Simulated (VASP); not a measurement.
# EuS (Pm-3m) in VASP: band structure with PBE+U

Aim: the band structure of EuS with PBE+U.

Program: VASP 6.6.1. These are calculated values, not measurements. Logs are shortened: lines on timing, memory, paths and dates and some standing lists are left out, and cuts for length are marked.

## 1. Starting point

It takes space group Pm-3m (No. 221, cubic). Conventional cell: a = 3.650 Å, b = 3.650 Å, c = 3.650 Å, α = 90.00°, β = 90.00°, γ = 90.00°. Around Eu (site symmetry m-3m) lie 8 S at 3.16 Å. Around S (site symmetry m-3m) lie 8 Eu at 3.16 Å.

The cell was built by a generator and needn't be a form met in nature.

## 2. Band structure, PBE+U, collinear spin, ferromagnetic start

The input, INCAR:

```
  ALGO = Normal
  EDIFF = 1E-6
  ENCUT = 520
  GGA = PE
  ISIF = 2
  ISMEAR = 0
  ISPIN = 2
  LASPH = True
  LCHARG = False
  LDAU = True
  LDAUJ = 0 0
  LDAUL = 3 -1
  LDAUPRINT = 1
  LDAUTYPE = 2
  LDAUU = 6 0
  LMAXMIX = 6
  LORBIT = 11
  LREAL = False
  LWAVE = False
  MAGMOM = 7 0
  NELM = 100
  PREC = Accurate
  SIGMA = 0.02
```

The input, KPOINTS:

```
k-points
0
Gamma
  8 8 8
```

The input, POSCAR:

```
EuS
1.0
    3.6498096200      0.0000000000      0.0000000000
    0.0000000000      3.6498096200      0.0000000000
    0.0000000000      0.0000000000      3.6498096200
Eu S
1 1
Direct
    0.0000000000      0.0000000000      0.0000000000
    0.5000000000      0.5000000000      0.5000000000
```

The input, KPOINTS_OPT:

```
path GXMGRX,MR
20
line-mode
reciprocal
 0.0000000000  0.0000000000  0.0000000000  G
 0.0000000000  0.5000000000  0.0000000000  X

 0.0000000000  0.5000000000  0.0000000000  X
 0.5000000000  0.5000000000  0.0000000000  M

 0.5000000000  0.5000000000  0.0000000000  M
 0.0000000000  0.0000000000  0.0000000000  G

 0.0000000000  0.0000000000  0.0000000000  G
 0.5000000000  0.5000000000  0.5000000000  R

 0.5000000000  0.5000000000  0.5000000000  R
 0.0000000000  0.5000000000  0.0000000000  X

 0.5000000000  0.5000000000  0.0000000000  M
 0.5000000000  0.5000000000  0.5000000000  R
```

Potentials or basis: VASP PAW PBE potentials, release 64 (Eu, S).

Run with:

```
cat potpaw_PBE.64/Eu/POTCAR potpaw_PBE.64/S/POTCAR > POTCAR
mpirun -np 1 vasp_std > vasp.out
```

OUTCAR:

```text
EDIFF = 1E-6
   ENCUT = 520
   GGA = PE
   ISIF = 2
   ISMEAR = 0
   ISPIN = 2
   LASPH = True
   LORBIT = 11
   LREAL = False
   NELM = 100
   PREC = Accurate

 ion  position               nearest neighbor table
   1  0.000  0.000  0.000-   2 3.16   2 3.16   2 3.16   2 3.16   2 3.16   2 3.16   2 3.16   2 3.16

   2  0.500  0.500  0.500-   1 3.16   1 3.16   1 3.16   1 3.16   1 3.16   1 3.16   1 3.16   1 3.16

  LATTYP: Found a simple cubic cell.
 ALAT       =     3.6498096200

  Lattice vectors:

 A1 = (   3.6498096200,   0.0000000000,   0.0000000000)
 A2 = (   0.0000000000,   3.6498096200,   0.0000000000)
 A3 = (   0.0000000000,   0.0000000000,   3.6498096200)

Analysis of symmetry for initial positions (statically):
=====================================================================
 Subroutine PRICEL returns:
 Original cell was already a primitive cell.

 Routine SETGRP: Setting up the symmetry group for a
 simple cubic supercell.

 Subroutine GETGRP returns: Found 48 space group operations
 (whereof 48 operations were pure point group operations)
 out of a pool of 48 trial point group operations.

The static configuration has the point symmetry O_h .

Analysis of symmetry for dynamics (positions and initial velocities):
=====================================================================
 Subroutine PRICEL returns:
 Original cell was already a primitive cell.

 Routine SETGRP: Setting up the symmetry group for a
 simple cubic supercell.

 Subroutine GETGRP returns: Found 48 space group operations
 (whereof 48 operations were pure point group operations)
 out of a pool of 48 trial point group operations.

The dynamic configuration has the point symmetry O_h .

Analysis of structural, dynamic, and magnetic symmetry:
=====================================================================
 Subroutine PRICEL returns:
 Original cell was already a primitive cell.

 Routine SETGRP: Setting up the symmetry group for a
 simple cubic supercell.

 Subroutine GETGRP returns: Found 48 space group operations
 (whereof 48 operations were pure point group operations)
 out of a pool of 48 trial point group operations.

The overall configuration has the point symmetry O_h .

 Subroutine INISYM returns: Found 48 space group operations
 (whereof 48 operations are pure point group operations),
 and found     1 'primitive' translations

----------------------------------------------------------------------------------------

                                     Primitive cell

  volume of cell :      48.6195

  direct lattice vectors                    reciprocal lattice vectors
     3.649809620  0.000000000  0.000000000     0.273986894  0.000000000  0.000000000
     0.000000000  3.649809620  0.000000000     0.000000000  0.273986894  0.000000000
     0.000000000  0.000000000  3.649809620     0.000000000  0.000000000  0.273986894

  length of vectors
     3.649809620  3.649809620  3.649809620     0.273986894  0.273986894  0.273986894

[... 116 lines left out ...]
 Gauss-broadening in eV      SIGMA  =   0.02
  energy-cutoff  :      520.00
  volume of cell :       48.62
 maximum number of plane-waves:      1357
 NGX is ok and might be reduce to    28
   NGX = 13   NGY = 13   NGZ = 13

atom =   1  type =  1  l = 3

 onsite density matrix

spin component  1

  0.9761 -0.0000 -0.0024  0.0000 -0.0000  0.0000 -0.0000
 -0.0000  0.9838 -0.0000 -0.0000 -0.0000 -0.0000 -0.0000
 -0.0024 -0.0000  0.9774 -0.0000 -0.0000  0.0000 -0.0000
  0.0000 -0.0000 -0.0000  0.9743 -0.0000 -0.0000 -0.0000
 -0.0000 -0.0000 -0.0000 -0.0000  0.9774 -0.0000  0.0024
  0.0000 -0.0000  0.0000 -0.0000 -0.0000  0.9792  0.0000
 -0.0000 -0.0000 -0.0000 -0.0000  0.0024  0.0000  0.9761

spin component  2

  0.0009 -0.0000  0.0001 -0.0000  0.0000 -0.0000 -0.0000
 -0.0000  0.0039 -0.0000  0.0000 -0.0000  0.0000 -0.0000
  0.0001 -0.0000  0.0009 -0.0000 -0.0000  0.0000  0.0000
 -0.0000  0.0000 -0.0000  0.0010  0.0000  0.0000  0.0000
  0.0000 -0.0000 -0.0000  0.0000  0.0009  0.0000 -0.0001
 -0.0000  0.0000  0.0000  0.0000  0.0000  0.0008 -0.0000
 -0.0000 -0.0000  0.0000  0.0000 -0.0001 -0.0000  0.0009

 occupancies and eigenvectors

  o =  0.0008  v =  0.0000  0.0000  0.0000  0.0000  0.0000  0.0000  0.0000 -0.6120  0.0000  0.7901 -0.0000  0.0266 -0.0009  0.0206      0.0000  0.0000  0.0000  0.0000  0.0000  0.0000  0.0000  0.0000  0.0000  0.0000  0.0000  0.0000  0.0000  0.0000
  o =  0.0008  v =  0.0000  0.0000  0.0000  0.0000  0.0000  0.0000  0.0000  0.0206  0.0000 -0.0266 -0.0000  0.7901  0.0003  0.6120      0.0000  0.0000  0.0000  0.0000  0.0000  0.0000  0.0000  0.0000  0.0000  0.0000  0.0000  0.0000  0.0000  0.0000
  o =  0.0008  v =  0.0000  0.0000  0.0000  0.0000  0.0000  0.0000  0.0000 -0.0006  0.0000  0.0007 -0.0000 -0.0002  1.0000 -0.0001      0.0000  0.0000  0.0000  0.0000  0.0000  0.0000  0.0000  0.0000  0.0000  0.0000  0.0000  0.0000  0.0000  0.0000
  o =  0.0010  v =  0.0000  0.0000  0.0000  0.0000  0.0000  0.0000  0.0000  0.7906  0.0000  0.6124  0.0008  0.0005  0.0000 -0.0007      0.0000  0.0000  0.0000  0.0000  0.0000  0.0000  0.0000  0.0000  0.0000  0.0000  0.0000  0.0000  0.0000  0.0000
  o =  0.0010  v =  0.0000  0.0000  0.0000  0.0000  0.0000  0.0000  0.0000 -0.0007 -0.0000 -0.0005  0.0001  0.6124  0.0000 -0.7906      0.0000  0.0000  0.0000  0.0000  0.0000  0.0000  0.0000  0.0000  0.0000  0.0000  0.0000  0.0000  0.0000  0.0000
  o =  0.0010  v =  0.0000  0.0000  0.0000  0.0000  0.0000  0.0000  0.0000  0.0006  0.0000  0.0005 -1.0000  0.0000 -0.0000 -0.0000      0.0000  0.0000  0.0000  0.0000  0.0000  0.0000  0.0000  0.0000  0.0000  0.0000  0.0000  0.0000  0.0000  0.0000
  o =  0.0039  v =  0.0000  0.0000  0.0000  0.0000  0.0000  0.0000  0.0000 -0.0000  1.0000 -0.0000  0.0000 -0.0000 -0.0000 -0.0000      0.0000  0.0000  0.0000  0.0000  0.0000  0.0000  0.0000  0.0000  0.0000  0.0000  0.0000  0.0000  0.0000  0.0000
  o =  0.9743  v = -0.0001  0.0000 -0.0001 -0.9998 -0.0130 -0.0000  0.0168  0.0000  0.0000  0.0000  0.0000  0.0000  0.0000  0.0000      0.0000  0.0000  0.0000  0.0000  0.0000  0.0000  0.0000  0.0000  0.0000  0.0000  0.0000  0.0000  0.0000  0.0000
  o =  0.9743  v = -0.0002 -0.0000 -0.0002 -0.0212  0.6122  0.0000 -0.7904  0.0000  0.0000  0.0000  0.0000  0.0000  0.0000  0.0000      0.0000  0.0000  0.0000  0.0000  0.0000  0.0000  0.0000  0.0000  0.0000  0.0000  0.0000  0.0000  0.0000  0.0000
  o =  0.9743  v =  0.7906  0.0000  0.6124 -0.0002  0.0002 -0.0000 -0.0002  0.0000  0.0000  0.0000  0.0000  0.0000  0.0000  0.0000      0.0000  0.0000  0.0000  0.0000  0.0000  0.0000  0.0000  0.0000  0.0000  0.0000  0.0000  0.0000  0.0000  0.0000
  o =  0.9792  v = -0.0001 -0.0000  0.0001  0.0000 -0.0231 -0.9996 -0.0179  0.0000  0.0000  0.0000  0.0000  0.0000  0.0000  0.0000      0.0000  0.0000  0.0000  0.0000  0.0000  0.0000  0.0000  0.0000  0.0000  0.0000  0.0000  0.0000  0.0000  0.0000
  o =  0.9792  v = -0.0001 -0.0000  0.0001 -0.0000 -0.7902  0.0292 -0.6121  0.0000  0.0000  0.0000  0.0000  0.0000  0.0000  0.0000      0.0000  0.0000  0.0000  0.0000  0.0000  0.0000  0.0000  0.0000  0.0000  0.0000  0.0000  0.0000  0.0000  0.0000
  o =  0.9792  v =  0.6124 -0.0000 -0.7906  0.0000 -0.0001 -0.0001 -0.0001  0.0000  0.0000  0.0000  0.0000  0.0000  0.0000  0.0000      0.0000  0.0000  0.0000  0.0000  0.0000  0.0000  0.0000  0.0000  0.0000  0.0000  0.0000  0.0000  0.0000  0.0000
  o =  0.9838  v = -0.0000 -1.0000  0.0000 -0.0000  0.0000  0.0000  0.0000  0.0000  0.0000  0.0000  0.0000  0.0000  0.0000  0.0000      0.0000  0.0000  0.0000  0.0000  0.0000  0.0000  0.0000  0.0000  0.0000  0.0000  0.0000  0.0000  0.0000  0.0000

 number of electron      22.9999997 magnetization       6.9999993

 Free energy of the ion-electron system (eV)
  ---------------------------------------------------
  ext. energy  EPLUGINS =         0.00000000
  ---------------------------------------------------
  free energy    TOTEN  =       -18.54332872 eV

  energy without entropy =      -18.54332872  energy(sigma->0) =      -18.54332872

 E-fermi :   4.0962     XC(G=0): -10.0727

 val. band max:        3.9251088729   @ k =   0.5000   0.5000   0.0000
 cond. band min:       4.4182473109   @ k =   0.0000   0.0000   0.0000
 fundamental gap:      0.4931384380
 Fermi energy:         4.0961761632

 spin component 1

 k-point     1 :       0.0000    0.0000    0.0000
  band No.  band energies     occupation
      1     -36.1839      1.00000
      2     -14.9463      1.00000
      3     -14.9463      1.00000
      4     -14.9463      1.00000
      5      -8.5280      1.00000
      6       2.3169      1.00000
[... 1049 lines left out ...]
     18      13.5622      0.00000
     19      13.5699      0.00000

 [... further k-points ...]

------------------------ aborting loop because EDIFF is reached ----------------------------------------

  FORCE on cell =-STRESS in cart. coord.  units (eV):
  Direction    XX          YY          ZZ          XY          YZ          ZX
  --------------------------------------------------------------------------------------
  -------------------------------------------------------------------------------------
  Total       -0.1596869     -0.1596869     -0.1596869     -0.0000000      0.0000000      0.0000000
  in kB       -5.2622236     -5.2622236     -5.2622236     -0.0000000      0.0000000      0.0000000
  external PRESSURE =      -5.2622236 kB  Pullay stress =       0.0000000 kB

 VOLUME and BASIS-vectors are now :
 -----------------------------------------------------------------------------
  energy-cutoff  :      520.00
  volume of cell :       48.62
      direct lattice vectors                 reciprocal lattice vectors
     3.649809620  0.000000000  0.000000000     0.273986894  0.000000000  0.000000000
     0.000000000  3.649809620  0.000000000     0.000000000  0.273986894  0.000000000
     0.000000000  0.000000000  3.649809620     0.000000000  0.000000000  0.273986894

 POSITION                                       TOTAL-FORCE (eV/Angst)
 -----------------------------------------------------------------------------------
      0.00000      0.00000      0.00000         0.000000      0.000000      0.000000
      1.82490      1.82490      1.82490         0.000000      0.000000      0.000000
 -----------------------------------------------------------------------------------
    total drift:                               -0.000000      0.000000      0.000000

  FREE ENERGIE OF THE ION-ELECTRON SYSTEM (eV)
  ---------------------------------------------------
  free  energy   TOTEN  =       -18.5433287152 eV

  energy  without entropy=      -18.5433287152  energy(sigma->0) =      -18.54332872

 total charge

# of ion       s       p       d       f       tot
--------------------------------------------------
    1        2.029   5.778   0.226   6.846  14.879
    2        1.321   2.420   0.000   0.000   3.741
--------------------------------------------------
tot          3.349   8.198   0.226   6.846  18.619

 magnetization (x)

# of ion       s       p       d       f       tot
--------------------------------------------------
    1       -0.014  -0.117   0.044   6.828   6.741
    2       -0.003  -0.054   0.000   0.000  -0.057
--------------------------------------------------
tot         -0.017  -0.171   0.044   6.828   6.684
```

It took 4.4 min on 1 thread of AMD EPYC 7R13 (Zen 3), shared host; peak memory 0.22 GiB.

Results:

| Quantity | Value |
| --- | --- |
| Free energy | -18.5433 eV |
| Pressure | -0.5 GPa |
| Band gap on the k mesh | 0.49 eV, indirect (least direct gap 0.66 eV) |
| Band gap along the path | 0.49 eV, indirect (least direct gap 0.66 eV) |
| Net moment | 7.00 μB per cell |
| Site moments | Eu +6.74; S -0.06 μB |
| Valence electrons inside the program's atomic spheres | Eu 14.88; S 3.74 |

Levels at the corners of the path, in eV from the valence-band top:
Spin up:
| point | band 13 | band 14 | band 15 | band 16 | band 17 | band 18 |
| --- | --- | --- | --- | --- | --- | --- |
| Γ | -0.37 | -0.37 | -0.37 | 0.49 | 0.49 | 2.18 |
| X | -1.05 | -0.94 | -0.94 | 1.57 | 5.30 | 5.81 |
| X | -1.05 | -0.94 | -0.94 | 1.57 | 5.29 | 5.80 |
| M | -0.95 | -0.92 | 0.00 | 0.66 | 2.76 | 3.38 |
| M | -0.95 | -0.92 | 0.00 | 0.66 | 2.76 | 3.38 |
| Γ | -0.37 | -0.37 | -0.37 | 0.49 | 0.49 | 2.18 |
| Γ | -0.37 | -0.37 | -0.37 | 0.49 | 0.49 | 2.18 |
| R | -0.98 | -0.98 | -0.98 | 5.64 | 5.64 | 5.64 |
| R | -0.98 | -0.98 | -0.98 | 5.64 | 5.64 | 5.64 |
| X | -1.05 | -0.94 | -0.94 | 1.57 | 5.29 | 5.80 |
| M | -0.95 | -0.92 | 0.00 | 0.66 | 2.76 | 3.38 |
| R | -0.98 | -0.98 | -0.98 | 5.64 | 5.64 | 5.64 |
Spin down:
```tsv
point	band 5	band 6	band 7	band 8	band 9	band 10	band 11	band 12
Γ	-12.47	-1.05	-1.05	-1.05	1.18	1.18	2.77	6.48
X	-11.47	-4.46	-1.49	-1.49	2.47	5.69	6.10	6.25
X	-11.47	-4.46	-1.49	-1.49	2.47	5.69	6.10	6.25
M	-11.71	-2.82	-2.82	-0.72	1.38	3.36	4.15	4.15
M	-11.71	-2.82	-2.82	-0.72	1.38	3.36	4.15	4.15
Γ	-12.47	-1.05	-1.05	-1.05	1.18	1.18	2.77	6.48
Γ	-12.47	-1.05	-1.05	-1.05	1.18	1.18	2.77	6.48
R	-11.20	-3.82	-3.82	-3.82	6.17	6.17	6.17	7.62
R	-11.20	-3.82	-3.82	-3.82	6.17	6.17	6.17	7.62
X	-11.47	-4.46	-1.49	-1.49	2.47	5.69	6.10	6.25
M	-11.71	-2.82	-2.82	-0.72	1.38	3.36	4.15	4.15
R	-11.20	-3.82	-3.82	-3.82	6.17	6.17	6.17	7.62
```

Eigenvalues of the final occupation matrices:
```csv
site,spin,trace,eigenvalues
site 1 f,1,6.84,0.97 0.97 0.97 0.98 0.98 0.98 0.98
site 1 f,2,0.01,0.00 0.00 0.00 0.00 0.00 0.00 0.00
```

Caveat: spin-orbit coupling is left out, which moves the levels of the heavy elements; a cell with one magnetic atom can't hold antiferromagnetic order, which such compounds often take. The state reached can hang on the start; a lower one may exist.
